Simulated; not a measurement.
**ZrRh in the CsCl-type structure**

Method: PBE, scalar-relativistic; no spin polarisation; PAW, 420 eV, Γ-centred 4×4×8 mesh, 0.05 eV Gaussian smearing; PAW files: the program's generated set soft_2.

```cif
data_structure
_symmetry_space_group_name_H-M 'P 1'
_symmetry_Int_Tables_number 1
_cell_length_a 6.5857
_cell_length_b 6.5857
_cell_length_c 3.2928
_cell_angle_alpha 90.000
_cell_angle_beta 90.000
_cell_angle_gamma 90.000
_cell_volume 142.82
loop_
_atom_site_label
_atom_site_type_symbol
_atom_site_fract_x
_atom_site_fract_y
_atom_site_fract_z
_atom_site_occupancy
Zr1 Zr 0.00000 0.00000 0.00000 1
Rh1 Rh 0.25000 0.25000 0.50000 1
Zr2 Zr 0.00000 0.50000 0.00000 1
Rh2 Rh 0.25000 0.75000 0.50000 1
Zr3 Zr 0.50000 0.00000 0.00000 1
Rh3 Rh 0.75000 0.25000 0.50000 1
Zr4 Zr 0.50000 0.50000 0.00000 1
Rh4 Rh 0.75000 0.75000 0.50000 1
```

The start was a prototype's sites filled with these elements; the Crystallography Open Database holds the compound in this structure.

The cell above (space group Pm-3m at a tolerance of 0.05 Å) comes from a relaxation within its symmetry on a finer mesh. All atoms were then moved at random (spread 0.15 Å) and the cell was relaxed without symmetry.

Question: What does it relax into?

Answer: It returns: the energy ends within 0.1 meV/atom of the undisturbed cell and space group Pm-3m is found again (tolerance 0.05 Å). The test covers only distortions that fit this cell.

(step (a selection, trial steps included), E − E(end) (meV/atom)): (1, 143.7), (2, 50.2), (3, 5.1), (4, 0.3), (5, 0.0), (6, 0.0)

The k-mesh is coarse, so small energy differences aren't converged.

Wall time of the runs with 8 atoms in the input, where recorded: PBE single point, 8 s; PBE cell relaxation, 4.4 min. They ran on 2 threads of Arm Neoverse V2. Launch command: `dft run input.yaml --threads 2 --pin off --max-ram 2662MiB --backend cpu --events-out ev --progress --plain --runs-dir out`. The times give a sense of scale, and aren't a controlled comparison. The hosts were shared, and the program was a development build.
